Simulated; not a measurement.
Theory: DFT PBE, scalar-relativistic, plane waves, PAW. Settings: cutoff 420 eV, Γ-centred meshes spaced at most about 0.3 Å⁻¹, and about 0.25 Å⁻¹ or finer for metals (2π included), Gaussian smearing. No spin polarisation.

All energies are static (0 K, no zero-point motion).

Compare these two cells of Zn4SnN, each relaxed at this level.

A. Space group F-43m (No. 216), cubic, a = 7.270 Å. Zn has 6 Zn at 2.56–2.59 Å, 3 N at 3.01 Å and 3 Sn at 3.02 Å; around Sn lie 12 Zn at 3.02 Å and 4 N at 3.15 Å; N has 12 Zn at 3.01 Å and 4 Sn at 3.15 Å (long contacts).

B. Space group Cmmm (No. 65), orthorhombic, a = 5.536 Å, b = 12.399 Å, c = 3.010 Å. Zn on a site of symmetry m2m has 2 N at 2.05 Å, 5 Zn at 2.67–2.77 Å, 2 Zn at 3.01 Å and 2 Sn at 3.10 Å; around Zn on a site of symmetry 2/m lie 6 Zn at 2.67–2.77 Å and 2 Zn at 3.01 Å; around Sn lie 2 Sn at 3.01 Å, 4 Zn at 3.10 Å and 4 N at 3.15 Å; N has 4 Zn at 2.05 Å, 2 N at 3.01 Å and 4 Sn at 3.15 Å.

Question: Which is lower in energy, and by how much?

Answer: B is lower, by 0.39 eV/atom. A has space group F-43m (No. 216), 16.0 Å³/atom and no gap on its mesh; B has space group Cmmm (No. 65), 17.2 Å³/atom and no gap. The shortest distance is 2.56 Å (Zn–Zn) in A and 2.05 Å (Zn–N) in B. The lower one is the more open, so pressure narrows the difference. Even the lower one lies +0.39 eV/atom against the reference forms of the elements (uncorrected), so neither is stable at this level. Both come from invented guesses. The lowest form computed isn't among them: it has space group P4/mmm (No. 123), 17.4 Å³/atom and lies 6 meV/atom below the best shown.

Cells relaxed within their symmetry can be saddle points. Some candidate types were left out of the draw beforehand, so a known form may be missing.

The energy difference probably comes mainly from how well each structure accommodates nitrogen. In A, nitrogen sits in a cavity sized for a much larger atom: its nearest Zn neighbours are at 3.01 Å, far beyond a normal Zn–N bond, so N 2p overlaps only weakly with the Zn 4s and 4p states. B brings four Zn to 2.05 Å, a typical nitride bond length, and gains polar covalent bonding despite its looser packing.

Tin takes little part in this, as the Sn–N contacts of 3.15 Å are non-bonding in both cells. That leaves Zn–N bonding to offset the loss of the very strong triple bond in N₂ and the disruption of the metals, which plausibly explains why even B lies above the elements.

The missing gap says little about bonding, since both primitive cells hold an odd number of electrons and must be metallic without spin polarisation. The total energies alone don't separate the Zn–N contribution from the change in the metal framework.
